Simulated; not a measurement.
# BeF2 (I-42m) at 2 levels of theory

One geometry, relaxed with PBE; plane waves with PAW potentials, scalar-relativistic. No spin polarisation. Gaps are the least over mesh and band path; pressure is positive in compression.

```cif
data_structure
_symmetry_space_group_name_H-M 'I-42m'
_symmetry_Int_Tables_number 121
_cell_length_a 8.4780
_cell_length_b 8.4780
_cell_length_c 4.8408
_cell_angle_alpha 90.000
_cell_angle_beta 90.000
_cell_angle_gamma 90.000
_cell_volume 347.94
loop_
_atom_site_label
_atom_site_type_symbol
_atom_site_symmetry_multiplicity
_atom_site_Wyckoff_symbol
_atom_site_fract_x
_atom_site_fract_y
_atom_site_fract_z
_atom_site_occupancy
Be1 Be 8 i 0.32207 0.67793 0.94475 1
F1 F 8 i 0.28261 0.71739 0.63708 1
F2 F 8 g 0.00000 0.21359 0.50000 1
```

| level | cutoff (eV) | k mesh | gap (eV) | pressure (GPa) |
| --- | --- | --- | --- | --- |
| PBE | 420 | 6×6×6 | 7.93 | 0.0 |

Problem. What comes out on the same cell with r2SCAN?

Solution.
```csv
level,cutoff (eV),k mesh,gap (eV),pressure (GPa)
r2SCAN,500,6×6×6,8.80,-2.4
```

It was reached by relaxing an invented guess, and it needn't be the stable form of this composition.

Wall-clock times with 12 atoms in the input, where recorded: PBE single point, 2.9 min; PBE cell relaxation, 3.1 min; r2SCAN single point, 4.6 min. They ran on one thread of Arm Neoverse V1. Each time covers all that its run computed. The hosts were shared, so the times are rough. The program was a development build.
